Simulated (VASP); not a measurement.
# KCl: RPA energy

KCl, Pm-3m (no. 221), 2 atoms in the cell. PBE, RPA; PAW potentials K_sv_GW, Cl_GW (PBE set).

Procedure: four steps.

## Input

INCAR.step1:
```
ALGO = Normal
EDIFF = 1E-8
ENCUT = 300
GGA = PE
ISMEAR = 0
LASPH = T
LCHARG = F
LREAL = F
LWAVE = T
PREC = Accurate
SIGMA = 0.05
```

INCAR.step2:
```
AEXX = 1.0
AGGAC = 0.0
ALDAC = 0.0
ALGO = Eigenval
EDIFF = 1E-8
ENCUT = 300
GGA = PE
ISMEAR = 0
LASPH = T
LCHARG = F
LHFCALC = T
LREAL = F
LWAVE = F
NELM = 1
PREC = Accurate
PRECFOCK = Fast
SIGMA = 0.05
```

INCAR.step3:
```
ALGO = Exact
EDIFF = 1E-8
ENCUT = 300
GGA = PE
ISMEAR = 0
LASPH = T
LCHARG = F
LREAL = F
LWAVE = T
NBANDS = 691
NELM = 1
PREC = Accurate
SIGMA = 0.05
```

INCAR.step4:
```
ALGO = ACFDT
EDIFF = 1E-8
ENCUT = 300
ESF_SPLINES = T
GGA = PE
ISMEAR = 0
LASPH = T
LCHARG = F
LREAL = F
LWAVE = F
NBANDS = 692
NOMEGA = 12
PREC = Accurate
PRECFOCK = Fast
SIGMA = 0.05
```

KPOINTS:
```
k-points
0
Gamma
  2 2 2
```

POSCAR:
```
KCl
1.0
    3.8391960000      0.0000000000      0.0000000000
    0.0000000000      3.8391960000      0.0000000000
    0.0000000000      0.0000000000      3.8391960000
K Cl
1 1
Direct
    0.0000000000      0.0000000000      0.0000000000
    0.5000000000      0.5000000000      0.5000000000
```

Commands (each step's output is kept before the next begins):
```
cat potpaw_PBE.64/K_sv_GW/POTCAR potpaw_PBE.64/Cl_GW/POTCAR > POTCAR
cp INCAR.step1 INCAR
mpirun -np 4 vasp_std > vasp.out
cp INCAR.step2 INCAR
mpirun -np 4 vasp_std > vasp.out
cp INCAR.step3 INCAR
mpirun -np 4 vasp_std > vasp.out
cp INCAR.step4 INCAR
mpirun -np 4 vasp_std > vasp.out
```

## Result

- RPA correlation energy, extrapolated (eV): -22.094
- RPA correlation energy without the interpolated long-wave part (eV): -21.889
- Correlation energy at the largest cutoff (eV): -19.478
- Total energy with exact exchange and no correlation (eV): -14.812
- Total energy in the RPA (eV): -36.907

Correlation energy against the response cutoff (eV per cell); the program extrapolates from these:

| ENCUTGW (eV) | Correlation energy |
|---|---|
| 200 | -19.48 |
| 190.5 | -19.26 |
| 181.4 | -19.03 |
| 172.8 | -18.8 |
| 164.5 | -18.55 |
| 156.7 | -18.29 |
| 149.2 | -18 |
| 142.1 | -17.71 |

The starting orbitals have a gap of 4.70 eV on the mesh.

Limits: this is another structure than the stable one of the compound; the cell's absolute correlation energy isn't converged; only differences at like settings carry meaning.

VASP 6.6.1 took 19 s on 4 cores (Intel Xeon 6975P-C (Granite Rapids)), a shared host.
